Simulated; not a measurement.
# A decomposition energy, worked out: Y5AlN6

These are results of DFT PBE, scalar-relativistic, plane waves, PAW, not measurements. All cells share a 420 eV cutoff and Γ-centred k meshes spaced at most about 0.3 Å⁻¹ (2π included). No spin polarisation.

Formation energies are uncorrected and refer to the elements' standard structures at the same level (N₂ as a molecule).

Temperature and zero-point effects are left out.

A trial structure of Y5AlN6 (reached from: Y and Al ordered on rock salt sites; relaxed: space group Pmmm (No. 47), a = 3.378 Å, b = 4.860 Å, c = 10.134 Å) has a formation energy of -1.463 eV/atom. At its composition the lowest mixture among the elements and 11 reference phases computed alike (others may be missing) consists of these:

```
       phase         source  ΔE_f (eV/atom)
AlN (P6_3mc)            COD          -1.368
  YN (Fm-3m)  textbook type          -1.699
```

Task: Write the balanced decomposition and find its energy per atom, per formula unit and per mole of formula units.

Result: Balancing Y, Al and N gives Y5AlN6 → AlN + 5 YN. The left side holds 12 atoms, and the products take 2/12 (AlN) and 10/12 (YN) of them. The mixture therefore lies at 2/12 × (-1.368) + 10/12 × (-1.699) = -1.644 eV/atom. The reaction energy is -1.644 − (-1.463) = -0.181 eV/atom. Times 12 atoms that is -2.172 eV per Y5AlN6, and times 96.485 it is -210 kJ per mole of Y5AlN6. Decomposition is downhill, so the trial structure is unstable against this mixture.
